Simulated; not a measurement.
Level of theory: DFT PBE, scalar-relativistic, plane waves, PAW. Settings: cutoff 420 eV, Γ-centred meshes spaced at most about 0.3 Å⁻¹, and about 0.25 Å⁻¹ or finer for metals (2π included), Gaussian smearing. No spin polarisation.

All energies are static (0 K, no zero-point motion).

Two forms of MgNb₂O₄ were relaxed alike.

A.

```
Mg Nb O
1.0
     0.00000    4.35536    4.35536
     4.35536    0.00000    4.35536
     4.35536    4.35536    0.00000
Mg Nb O
2 4 8
Direct
  0.00000 0.00000 0.00000
  0.25000 0.25000 0.25000
  0.62500 0.62500 0.12500
  0.62500 0.62500 0.62500
  0.12500 0.62500 0.62500
  0.62500 0.12500 0.62500
  0.87325 0.38026 0.87325
  0.38026 0.87325 0.87325
  0.87325 0.87325 0.38026
  0.87325 0.87325 0.87325
  0.37675 0.37675 0.86974
  0.37675 0.86974 0.37675
  0.86974 0.37675 0.37675
  0.37675 0.37675 0.37675
```

B.

```
Mg Nb O
1.0
     1.41086   -4.97214    0.00000
     1.41086    4.97214    0.00000
     0.00000    0.00000   10.56856
Mg Nb O
2 4 8
Direct
  0.59301 0.40699 0.25000
  0.40699 0.59301 0.75000
  0.15232 0.84768 0.56513
  0.84768 0.15232 0.43487
  0.15232 0.84768 0.93487
  0.84768 0.15232 0.06513
  0.93968 0.06032 0.25000
  0.06032 0.93968 0.75000
  0.79940 0.20060 0.63291
  0.20060 0.79940 0.36709
  0.50000 0.50000 0.50000
  0.79940 0.20060 0.86709
  0.20060 0.79940 0.13291
  0.50000 0.50000 0.00000
```

Task: Which would you expect to be lower, and how large is the difference?

Result: B is lower, by 50 meV/atom. A has the spinel type, space group Fd-3m (No. 227), 11.8 Å³/atom and no gap on its mesh; B has space group Cmcm (No. 63), 10.6 Å³/atom and no gap. Counting O atoms around Mg and Nb (those within 1.25 times the shortest such distance or 1.15 times the sum of covalent radii), A has Mg 4, Nb 6 and B has Mg 6, Nb 6. The denser one is the lower, and pressure would at first widen the difference. In A, around Mg lie 4 O at 1.91 Å; around Nb lie 6 O at 2.16 Å; O is surrounded by 1 Mg at 1.91 Å and 3 Nb at 2.16 Å. In B, Mg has 6 O at 2.08–2.16 Å, 2 O at 2.80 Å, 2 Mg at 2.82 Å and 2 Nb at 3.20 Å; around Nb lie 6 O at 2.15–2.18 Å, 4 Nb at 2.77–2.82 Å and 1 Mg at 3.20 Å; around O on a site of symmetry m2m lie 2 Mg at 2.08 Å and 2 Nb at 2.16 Å; 2 more sites not described. Both come from invented guesses. The lowest form computed isn't among them: it has space group Pmma (No. 51), 11.3 Å³/atom and lies 150 meV/atom below the best shown.

A magnetic state wasn't ruled out in cells without spin, among them Fd-3m, Cmcm. Cells relaxed within their symmetry can be saddle points. Some structure types and database cells were kept out of the candidates from the start, so a known form may be missing.
